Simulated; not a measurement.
Start of a relaxation of TiSi:

```
Ti Si
1.0
     2.48185    0.00000    0.00000
     0.00000    3.53542    0.00000
     0.00000    0.00000    3.59615
Ti Si
1 1
Direct
  0.00000 0.00000 0.50000
  0.00000 0.00000 0.00000
```

Method: DFT PBE, scalar-relativistic, plane waves, PAW. Cutoff 420 eV, Gaussian smearing, Γ-centred meshes. Cell and atoms relax first on a coarse mesh and then on a finer one. In between, the cell is made exact in the group found at 0.06 Å. In metals the finer mesh still leaves noise of several meV/atom or more. The steps can't lower the symmetry of their start. No spin polarisation in the relaxation; trial moments died out in a coarse test.

A guess keeps its type if space group and coordination stay and the shape of the cell changes little (axis ratios within about 15 %, angles within 6°); the volume may change.

**Question.** Will the relaxed cell still be of the starting type?

**Answer.** It doesn't keep its type. The symmetry goes from Pmmm (No. 47) to P4/mmm (No. 123). The volume per atom grows by 11.2 %, from 15.8 to 17.6 Å³. The shortest distance goes from 1.80 Å (Ti–Si) to 2.53 Å (Ti–Si). Counting neighbours within 15 % of an atom's shortest distance, the start has Si 2, Ti 2 and the end Si 6, Ti 6. In detail, at the end Ti is surrounded by 2 Si at 2.53 Å and 4 Ti at 2.63 Å; Si is surrounded by 2 Ti at 2.53 Å and 4 Si at 2.63 Å.

```
Ti Si
1.0
     2.63415    0.00000    0.00000
     0.00000    2.63415    0.00000
     0.00000    0.00000    5.05904
Ti Si
1 1
Direct
  0.00000 0.00000 0.50000
  0.00000 0.00000 0.00000
```

The last run used a 20×20×12 mesh (in the run's order of axes) for its 2-atom cell and Gaussian smearing of 0.10 eV. Symmetry constrained the relaxation, so the result can be a saddle point. Another cell of TiSi relaxed alike, in C2/m, lies 1.07 eV/atom lower, so this cell isn't the stable form at this level.

Wall times, where recorded: PBE single point (2 runs, 2 atoms), 3.9 to 6.7 s each; PBE cell relaxation (3 runs, 2 to 8 atoms), 61 s to 9.4 min each. They ran on one thread of AMD EPYC (Zen 3). Launch command: `dft run input.yaml --threads 1 --pin off --max-ram 2560MiB --backend cpu --events-out ev --progress --plain --runs-dir out`. Each time covers all that its run computed. The hosts were shared, so the times are rough. The program was a development build.
